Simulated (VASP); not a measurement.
Crystal: Sb2TeO2.

```
Sb Te O
1.0
    -2.26209    2.26209    5.41032
     2.26209   -2.26209    5.41032
     2.26209    2.26209   -5.41032
Sb Te O
2 1 2
Direct
  0.25000 0.75000 0.50000
  0.75000 0.25000 0.50000
  0.00000 0.00000 0.00000
  0.61743 0.61743 0.00000
  0.38257 0.38257 0.00000
```

The cell was built by a generator and needn't be a form met in nature.

| Property | Result |
| --- | --- |
| Program | VASP 6.6.1 |
| Task | relaxation of cell and atoms |
| Functional | PBE |
| Potentials or basis | VASP PAW PBE potentials, release 64 (Sb, Te, O) |
| Cutoff | 520 eV |
| k mesh | 4 × 4 × 4 |
| Occupations | gaussian, width 0.15 eV |
| Spin | no spin polarisation |

At the start: pressure -8.4 GPa; volume 22.15 Å³/atom.

**Question.** Where does the relaxation end?

**Answer.** Over 10 steps the energy falls by 576.1 meV/atom and the volume is 20.50 Å³/atom (-7.4 %); space group I4/mmm (No. 139, to 0.05 Å).

The path:
```tsv
step	energy change (eV)	largest force (eV/Å)	pressure (GPa)	volume (Å³)
1	0.0000	2.9834	-8.40	110.74
2	-1.7518	2.2876	2.43	92.83
3	-1.8646	1.9072	7.92	88.01
4	-2.4488	0.9401	1.81	93.76
5	-2.4640	0.7609	0.89	94.88
6	-2.6951	0.5391	-0.10	97.59
7	-2.8732	0.1832	-0.15	103.20
8	-2.8732	0.1959	-0.22	103.00
9	-2.8729	0.2041	-0.22	102.85
10	-2.8806	0.0671	0.24	102.50
```

Final structure:
```
Sb Te O
1.0
    -2.27739    2.27739    4.94072
     2.27739   -2.27739    4.94072
     2.27739    2.27739   -4.94072
Sb Te O
2 1 2
Direct
  0.25000 0.75000 0.50000
  0.75000 0.25000 0.50000
  0.00000 0.00000 0.00000
  0.68070 0.68070 0.00000
  0.31930 0.31930 0.00000
```

Caveat: the k mesh is coarse (spacing up to 0.49 Å⁻¹), so the values aren't converged.

Timing: the PBE cell relaxation behind this (5 atoms in its input) took 62 s of wall time on one MPI rank of Intel Xeon 6975P-C (Granite Rapids). Launch command: `mpirun -np 1 vasp_std > vasp.out`. The host was shared with other jobs.
